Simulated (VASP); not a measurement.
# Mg2ZnO3 (Cmc2_1) in VASP: elastic constants with PBE

Aim: the elastic constants of Mg2ZnO3 with PBE.

Everything below comes from runs of VASP 6.6.1. Logs are shortened: lines on timing, memory, paths and dates and some standing lists are left out, and cuts for length are marked.

## 1. The crystal as given

It takes space group Cmc2_1 (No. 36, orthorhombic). Conventional cell: a = 9.872 Å, b = 5.702 Å, c = 5.214 Å, α = 90.00°, β = 90.00°, γ = 90.00°. Mg (site symmetry 1) has 4 O at 1.98 to 2.00 Å as nearest neighbours. Zn (site symmetry m) has 4 O at 2.01 to 2.02 Å as nearest neighbours. O (site symmetry 1) has 3 Mg at 1.99 to 2.00 Å and 1 Zn at 2.01 Å as nearest neighbours. O (site symmetry m) is surrounded by 2 Mg at 1.98 Å and 2 Zn at 2.01 to 2.02 Å.

The cell was built by a generator and needn't be a form met in nature.

## 2. Elastic constants, PBE

Contents of POSCAR:

```
Mg2ZnO3
1.0
    4.9361200000     -2.8509400000      0.0000000000
    4.9361200000      2.8509400000      0.0000000000
    0.0000000000      0.0000000000      5.2144700000
Mg Zn O
4 2 6
Direct
    0.8341610000      0.4988120000      0.4995100000
    0.4988120000      0.8341610000      0.9995100000
    0.1658390000      0.5011880000      0.9995100000
    0.5011880000      0.1658390000      0.4995100000
    0.1679180000      0.8320820000      0.4964930000
    0.8320820000      0.1679180000      0.9964930000
    0.5045570000      0.8324910000      0.3823090000
    0.1675090000      0.4954430000      0.3823090000
    0.8313330000      0.1686670000      0.3848060000
    0.8324910000      0.5045570000      0.8823090000
    0.4954430000      0.1675090000      0.8823090000
    0.1686670000      0.8313330000      0.8848060000
```

Contents of INCAR.step1:

```
SYSTEM = Mg2ZnO3
ALGO = Normal
EDIFF = 1E-8
EDIFFG = -0.002
ENCUT = 520
GGA = PE
IBRION = 2
ISIF = 3
ISMEAR = 0
KPAR = 8
LASPH = .True.
LCHARG = .False.
LREAL = .False.
LWAVE = .False.
NELM = 60
NSW = 40
PREC = Accurate
SIGMA = 0.03
```

Contents of INCAR.step2:

```
SYSTEM = Mg2ZnO3
ALGO = Normal
EDIFF = 1E-8
ENCUT = 520
GGA = PE
IBRION = 6
ISIF = 3
ISMEAR = 0
KPAR = 8
LASPH = .True.
LCHARG = .False.
LREAL = .False.
LWAVE = .False.
NELM = 60
NFREE = 2
NSW = 1
POTIM = 0.015
PREC = Accurate
SIGMA = 0.03
```

Contents of KPOINTS:

```
k-points
0
Gamma
  4 4 4
  0 0 0
```

Potentials or basis: VASP PAW PBE potentials, release 64 (Mg, Zn, O).

Launch:

```
> cat potpaw_PBE.64/Mg/POTCAR potpaw_PBE.64/Zn/POTCAR potpaw_PBE.64/O/POTCAR > POTCAR
> cp INCAR.step1 INCAR
> mpirun -np 8 vasp_std > vasp.out
> cp CONTCAR POSCAR
> cp INCAR.step2 INCAR
> mpirun -np 8 vasp_std > vasp.out
```

OUTCAR:

```text
SYSTEM = Mg2ZnO3
   EDIFF = 1E-8
   ENCUT = 520
   GGA = PE
   IBRION = 6
   ISIF = 3
   ISMEAR = 0
   LASPH = .True.
   LREAL = .False.
   NELM = 60
   NFREE = 2
   NSW = 1
   POTIM = 0.015
   PREC = Accurate

 ion  position               nearest neighbor table
   1  0.834  0.499  0.499-   9 1.98   8 1.99   7 1.99  10 2.00   6 3.21   3 3.22   3 3.22   6 3.23
                             2 3.23   2 3.23   4 3.29   5 3.29   5 3.29   4 3.29   4 3.29   5 3.30
   2  0.499  0.834  0.999-  12 1.98  11 1.99  10 1.99   7 2.00   5 3.21   4 3.22   4 3.22   5 3.23
                             1 3.23   1 3.23   3 3.29   6 3.29   6 3.29   3 3.29   3 3.29   6 3.30
   3  0.166  0.501  0.999-  12 1.98  10 1.99  11 1.99   8 2.00   5 3.21   1 3.22   1 3.22   5 3.23
                             4 3.23   4 3.23   2 3.29   6 3.29   6 3.29   2 3.29   2 3.29   6 3.30
   4  0.501  0.166  0.499-   9 1.98   7 1.99   8 1.99  11 2.00   6 3.21   2 3.22   2 3.22   6 3.23
                             3 3.23   3 3.23   1 3.29   5 3.29   5 3.29   1 3.29   1 3.29   5 3.30
   5  0.168  0.832  0.497-   9 2.01   8 2.01   7 2.01  12 2.02   2 3.21   3 3.21   2 3.23   3 3.23
                             1 3.29   4 3.29   1 3.29   4 3.29   1 3.30   4 3.30
   6  0.832  0.168  0.997-  12 2.01  11 2.01  10 2.01   9 2.02   1 3.21   4 3.21   1 3.23   4 3.23
                             2 3.29   3 3.29   3 3.29   2 3.29   3 3.30   2 3.30
   7  0.505  0.832  0.382-   4 1.99   1 1.99   2 2.00   5 2.01
   8  0.168  0.495  0.382-   1 1.99   4 1.99   3 2.00   5 2.01
   9  0.831  0.169  0.385-   1 1.98   4 1.98   5 2.01   6 2.02
  10  0.832  0.505  0.882-   3 1.99   2 1.99   1 2.00   6 2.01
  11  0.495  0.168  0.882-   2 1.99   3 1.99   4 2.00   6 2.01
  12  0.169  0.831  0.885-   2 1.98   3 1.98   6 2.01   5 2.02

  LATTYP: Found a base centered orthorhombic cell.
 ALAT       =     5.7021997917
 B/A-ratio  =     1.7328647678
 C/A-ratio  =     0.9137069461

  Lattice vectors:

 A1 = (  -4.9405705590,  -2.8510998959,   0.0000000000)
 A2 = (   4.9405705590,  -2.8510998959,   0.0000000000)
 A3 = (   0.0000000000,   0.0000000000,   5.2101395576)

Analysis of symmetry for initial positions (statically):
=====================================================================
 Subroutine PRICEL returns:
 Original cell was already a primitive cell.

 Routine SETGRP: Setting up the symmetry group for a
 base centered orthorhombic supercell.

 Subroutine GETGRP returns: Found  4 space group operations
 (whereof  2 operations were pure point group operations)
 out of a pool of  8 trial point group operations.

The static configuration has the point symmetry C_1h.
 The point group associated with its full space group is C_2v.

Analysis of symmetry for dynamics (positions and initial velocities):
=====================================================================
 Subroutine PRICEL returns:
 Original cell was already a primitive cell.

 Routine SETGRP: Setting up the symmetry group for a
 base centered orthorhombic supercell.

 Subroutine GETGRP returns: Found  4 space group operations
 (whereof  2 operations were pure point group operations)
 out of a pool of  8 trial point group operations.

The dynamic configuration has the point symmetry C_1h.
 The point group associated with its full space group is C_2v.

 Subroutine INISYM returns: Found  4 space group operations
 (whereof  2 operations are pure point group operations),
 and found     1 'primitive' translations

----------------------------------------------------------------------------------------

                                     Primitive cell

  volume of cell :     146.7807

  direct lattice vectors                    reciprocal lattice vectors
     4.940570559 -2.851099896  0.000000000     0.101202886 -0.175370916  0.000000000
     4.940570559  2.851099896  0.000000000     0.101202886  0.175370916  0.000000000
     0.000000000  0.000000000  5.210139558     0.000000000  0.000000000  0.191933438

  length of vectors
     5.704209679  5.704209679  5.210139558     0.202477116  0.202477116  0.191933438

  position of ions in fractional coordinates (direct lattice)
     0.834294699  0.498593746  0.499176570
     0.498593746  0.834294699  0.999176570
     0.165705301  0.501406254  0.999176570
     0.501406254  0.165705301  0.499176570
     0.168178597  0.831821403  0.496532622
     0.831821403  0.168178597  0.996532622
     0.504598340  0.832465542  0.382466899
     0.167534458  0.495401660  0.382466899
     0.831451240  0.168548760  0.385117439
     0.832465542  0.504598340  0.882466899
[... 108 lines left out ...]
  Thomas-Fermi vector in A             =   2.399927
   LORBIT       =      0    0 simple, 1 ext, 2 COOP (PROOUT), +10 PAW based schemes
   GGA     = PE    functional components
   LHFCALC =     F    Hartree Fock is set to
   AEXX    =    0.0000 exact exchange contribution
   IVDW    =     0    specifies the selected vdW correction
   LEPSILON=     F    determine dielectric tensor
   LRPA    =     F    only Hartree local field effects (RPA)
 finite differences with symmetry
 non-spin polarized calculation
 Gauss-broadening in eV      SIGMA  =   0.03
  energy-cutoff  :      520.00
  volume of cell :      146.78
 maximum number of plane-waves:      3985
   NGX = 21   NGY = 21   NGZ = 19

--------------------------------------- Ionic step        1  -------------------------------------------

 number of electron      68.0000032 magnetization

 Free energy of the ion-electron system (eV)
  ---------------------------------------------------
  ext. energy  EPLUGINS =         0.00000000
  ---------------------------------------------------
  free energy    TOTEN  =       -65.01416583 eV

  energy without entropy =      -65.01416583  energy(sigma->0) =      -65.01416583

------------------------ aborting loop because EDIFF is reached ----------------------------------------

  FORCE on cell =-STRESS in cart. coord.  units (eV):
  Direction    XX          YY          ZZ          XY          YZ          ZX
  --------------------------------------------------------------------------------------
  -------------------------------------------------------------------------------------
  Total       -0.0012951      0.0057336      0.0005592      0.0000000      0.0000000      0.0000000
  in kB       -0.0141370      0.0625849      0.0061037      0.0000000      0.0000000      0.0000000
  external PRESSURE =       0.0181839 kB  Pullay stress =       0.0000000 kB
[... 119 lines left out ...]
  FREE ENERGIE OF THE ION-ELECTRON SYSTEM (eV)
  ---------------------------------------------------
  free  energy   TOTEN  =       -64.9880443537 eV

  energy  without entropy=      -64.9880443537  energy(sigma->0) =      -64.98804435

 E-fermi :   1.1501     XC(G=0): -10.0456

 val. band max:        0.9695323183   @ k =   0.0000   0.0000   0.0000
 cond. band min:       3.5044237649   @ k =   0.0000   0.0000   0.0000
 fundamental gap:      2.5348914465
 Fermi energy:         1.1500766105

 k-point     1 :       0.0000    0.0000    0.0000
  band No.  band energies     occupation
      1     -15.7452      2.00000
      2     -15.0695      2.00000
      3     -14.9897      2.00000
      4     -14.9254      2.00000
      5     -14.8854      2.00000
      6     -14.8810      2.00000
[... 913 lines left out ...]
     40       7.8688      0.00000
     41      10.4057      0.00000

[... ionic steps 4 to 34 ...]

--------------------------------------- Ionic step       35  -------------------------------------------

 number of electron      68.0000033 magnetization

------------------------ aborting loop because EDIFF is reached ----------------------------------------
[... 87 lines left out ...]
--------------------------------------- Ionic step       37  -------------------------------------------

 number of electron      68.0000031 magnetization

 Free energy of the ion-electron system (eV)
  ---------------------------------------------------
  ext. energy  EPLUGINS =         0.00000000
  ---------------------------------------------------
  free energy    TOTEN  =       -65.01300567 eV

  energy without entropy =      -65.01300567  energy(sigma->0) =      -65.01300567

 E-fermi :   1.0286     XC(G=0):  -9.9762

 val. band max:        0.8543222452   @ k =   0.0000   0.0000   0.0000
 cond. band min:       3.3472216367   @ k =   0.0000   0.0000   0.0000
 fundamental gap:      2.4928993914
 Fermi energy:         1.0285749343

 k-point     1 :       0.0000    0.0000    0.0000
  band No.  band energies     occupation
      1     -15.7710      2.00000
      2     -15.1222      2.00000
      3     -15.0340      2.00000
      4     -14.9889      2.00000
      5     -14.9406      2.00000
      6     -14.9354      2.00000
[... 1084 lines left out ...]
  FREE ENERGIE OF THE ION-ELECTRON SYSTEM (eV)
  ---------------------------------------------------
  free  energy   TOTEN  =       -65.0130056657 eV

  energy  without entropy=      -65.0130056657  energy(sigma->0) =      -65.01300567

 INTERNAL STRAIN TENSORS FROM STRAINED CELLS
 ============================================

 INTERNAL STRAIN TENSOR FOR ION    1 for displacements in x,y,z  (eV/Angst):
          X           Y           Z          XY          YZ          ZX
  --------------------------------------------------------------------------------
  x    -1.07878     0.71482     0.21337    -7.15733     0.17317    -4.14584
  y    -7.07768     6.90497     0.13762     0.53185    -4.14559    -0.24062
  z    -4.40817    -4.55908     9.87466     0.12223     0.44430     0.73124

 INTERNAL STRAIN TENSORS FROM DISPLACED ATOMS
 ============================================

 INTERNAL STRAIN TENSOR FOR ION    1 for displacements in x,y,z  (eV/Angst):
          X           Y           Z          XY          YZ          ZX
  --------------------------------------------------------------------------------
  x    -1.05917     0.73553     0.23287    -7.16086     0.17358    -4.14072
  y    -7.05455     6.87828     0.13619     0.53091    -4.14048    -0.24135
  z    -4.40114    -4.54636     9.80068     0.12190     0.43521     0.73613
[... 8 lines left out ...]
 INTERNAL STRAIN TENSOR FOR ION   12 for displacements in x,y,z  (eV/Angst):
          X           Y           Z          XY          YZ          ZX
  --------------------------------------------------------------------------------
  x     0.00000     0.00000     0.00000    -8.14764     0.00000     4.37372
  y    -7.01394     7.99423     0.68832     0.00000     3.98855     0.00000
  z     3.34991     3.07505    -8.24091     0.00000    -0.23572     0.00000

 Eigenvectors and eigenvalues of the dynamical matrix
   1 f  =   16.079528 THz   101.030654 2PiTHz  536.355320 cm-1    66.499554 meV
   2 f  =   15.916782 THz   100.008088 2PiTHz  530.926684 cm-1    65.826490 meV
   3 f  =   15.728597 THz    98.825687 2PiTHz  524.649510 cm-1    65.048220 meV
   4 f  =   15.568310 THz    97.818575 2PiTHz  519.302917 cm-1    64.385327 meV
   5 f  =   15.488041 THz    97.314229 2PiTHz  516.625425 cm-1    64.053360 meV
   6 f  =   15.279883 THz    96.006338 2PiTHz  509.682046 cm-1    63.192491 meV
[... 25 lines left out ...]
  32 f  =    3.856963 THz    24.234015 2PiTHz  128.654445 cm-1    15.951111 meV
  33 f  =    3.842757 THz    24.144752 2PiTHz  128.180564 cm-1    15.892357 meV
  34 f/i=    0.008925 THz     0.056076 2PiTHz    0.297699 cm-1     0.036910 meV
  35 f/i=    0.014167 THz     0.089013 2PiTHz    0.472555 cm-1     0.058589 meV
  36 f/i=    0.015198 THz     0.095494 2PiTHz    0.506963 cm-1     0.062855 meV

 ELASTIC MODULI CONTR FROM IONIC RELAXATION (kBar)
 Direction    XX          YY          ZZ          XY          YZ          ZX
 --------------------------------------------------------------------------------
 XX        -575.3878    249.0387    352.7342      0.0000      0.0000      0.0000
 YY         249.0387   -573.9313    347.1209     -0.0000     -0.0000     -0.0000
 ZZ         352.7342    347.1209   -778.3715      0.0000      0.0000      0.0000
 XY           0.0000     -0.0000      0.0000   -412.3382     -0.0000      0.0000
 YZ           0.0000     -0.0000      0.0000     -0.0000   -127.8124     -0.0000
 ZX           0.0000     -0.0000      0.0000     -0.0000     -0.0000   -132.2742
 --------------------------------------------------------------------------------

 TOTAL ELASTIC MODULI (kBar)
 Direction    XX          YY          ZZ          XY          YZ          ZX
 --------------------------------------------------------------------------------
 XX        1886.1205    982.3574    874.9321      0.0000      0.0000      0.0000
 YY         982.3574   1878.6772    870.8310     -0.0000     -0.0000     -0.0000
 ZZ         874.9321    870.8310   1667.9928      0.0000      0.0000      0.0000
 XY           0.0000     -0.0000      0.0000    447.1737     -0.0000      0.0000
 YZ           0.0000     -0.0000      0.0000     -0.0000    480.5600     -0.0000
 ZX           0.0000     -0.0000      0.0000     -0.0000     -0.0000    463.7190
 --------------------------------------------------------------------------------
```

Wall time 12 min (8 MPI ranks of AMD EPYC 9R45 (Zen 5), shared host); peak memory 0.53 GiB.

What came out:

* Voigt bulk modulus: 121 GPa
* Highest phonon frequency at Γ, LO-TO splitting left out: 536 cm⁻¹

The path:
```csv
step,energy change (eV),largest force (eV/Å),pressure (GPa),volume (Å³)
1,0.0000,0.0100,0.03,146.76
2,0.0000,0.0067,-0.01,146.81
3,0.0000,0.0090,-0.08,146.88
4,-0.0001,0.0066,-0.05,146.84
5,-0.0001,0.0060,-0.02,146.81
6,-0.0001,0.0062,0.01,146.77
7,-0.0001,0.0063,0.02,146.76
8,-0.0001,0.0024,0.00,146.78
9,-0.0001,0.0024,0.00,146.78
10,-0.0001,0.0012,0.00,146.78
```

Phonon frequencies in cm⁻¹ (negative: imaginary):
```tsv
q point	frequencies
(0.000, 0.000, 0.000)	-1 0 0 128 129 165 181 201 214 233 266 266 274 325 331 360 362 394 400 430 438 450 455 477 484 486 488 500 505 508 510 517 519 525 531 536
```

Elastic tensor in Voigt notation (GPa, in the Cartesian axes of the cell as first typed):
```
189  98  87   0   0   0
 98 188  87   0   0   0
 87  87 167   0   0   0
  0   0   0  48   0   0
  0   0   0   0  46   0
  0   0   0   0   0  45
```

Clamped-ion elastic tensor (GPa):
```
246  73  52   0   0   0
 73 245  52   0   0   0
 52  52 245   0   0   0
  0   0   0  61   0   0
  0   0   0   0  60   0
  0   0   0   0   0  86
```
